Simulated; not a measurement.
**Structure search for Ca2Al2O**

These are results of an electronic-structure code, DFT PBE, scalar-relativistic, plane waves, PAW, not measurements. All cells share a 420 eV cutoff and Γ-centred k meshes spaced at most about 0.3 Å⁻¹ (about 0.25 or finer for metals, 2π included). No spin polarisation.

Energies over the elements count from the elements' standard structures at the same level (O₂ as a molecule), with no fitted energy shifts.

Temperature and zero-point effects are left out. The comparison covers the computed candidates alone. The k mesh leaves some 4 meV/atom of noise in the energy of each metallic cell. A magnetic state wasn't ruled out in cells without spin, among them P-3m1, P-6m2, P4/mmm at 25.9 Å³/atom, P4/mmm at 34.2 Å³/atom, P4/mmm at 27.3 Å³/atom and others.

Invented guesses were relaxed alike, and ends that match in structure were merged. ΔE counts from the first row. Coordination counts Al or Ca atoms around O (for each partner element, those within 1.25 times its shortest distance or 1.15 times the sum of covalent radii, where it is the nearest in units of that sum or under 1.3; the shortest distance is added where it exceeds 1.18 times the sum of covalent radii). The ends were matched against large subsets of the Crystallography Open Database and the Materials Project, so a missing match doesn't prove that a structure is unreported.

| # | reached from | type and space group | atoms | Å³/atom | coordination | ΔE (meV/atom) | gap on mesh (eV) | in databases |
| --- | --- | --- | --- | --- | --- | --- | --- | --- |
| 1 | Ce2SeO2 type (P-3m1) | P-3m1 (No. 164) | 5 | 20.0 | O 6 | 0 | 0.00 | no match |
| 2 | random cell | P-6m2 (No. 187) | 5 | 22.0 | O 3 | 573 | 0.00 | no match |
| 3 | random cell | P4/mmm (No. 123) | 5 | 25.9 | O 4 | 575 | 0.00 | no match |
| 4 | random cell | P4/mmm (No. 123) | 5 | 34.2 | O 2 | 1232 | 0.00 | no match |
| 5 | LaMg2Si2 type (P4/mmm) | P4/mmm (No. 123) | 5 | 27.3 | O 8 from 4.2 Å | 1779 | 0.00 | no match |
| 6 | random cell | P6/mmm (No. 191) | 5 | 24.9 | O 6 from 2.8 Å | 1919 | 0.00 | no match |
| 7 | random cell | P4/mmm (No. 123) | 5 | 26.3 | O 8 from 3.1 Å | 2056 | 0.00 | no match |

The lowest: Space group P-3m1 (No. 164), trigonal, a = 3.465 Å, c = 9.628 Å. Ca has 3 O at 2.43 Å, 3 Al at 3.19 Å and 9 Ca at 3.41–3.47 Å; around Al lie 3 Al at 2.75 Å, 3 Ca at 3.19 Å and 6 Al at 3.47 Å; O is surrounded by 6 Ca at 2.43 Å. Its energy over the elements is −1.12 eV/atom. Whether it is stable depends on the other phases of the system, which aren't compared here. An observed structure of this formula, if there is one, may be missing.

```
Ca Al O
1.0
     3.46507    0.00000    0.00000
    -1.73253    3.00084    0.00000
     0.00000    0.00000    9.62813
Ca Al O
2 2 1
Direct
  0.33333 0.66667 0.35631
  0.66667 0.33333 0.64369
  0.33333 0.66667 0.90178
  0.66667 0.33333 0.09822
  0.00000 0.00000 0.50000
```

The second: Space group P-6m2 (No. 187), hexagonal, a = 3.511 Å, c = 10.295 Å. Ca has 6 Al at 3.23–3.32 Å, 3 O at 3.32 Å and 6 Ca at 3.51 Å; around Al on its first site lie 3 O at 2.03 Å, 6 Ca at 3.32 Å and 6 Al at 3.51 Å; around Al on its second site lie 6 Ca at 3.23 Å and 6 Al at 3.51 Å; around O lie 3 Al at 2.03 Å and 6 Ca at 3.32 Å. Counting Al or Ca atoms around O, the first has O 6 and the second has O 3. Cells relaxed within their symmetry can be saddle points. Some candidate types were left out of the draw beforehand, so a known form may be missing.
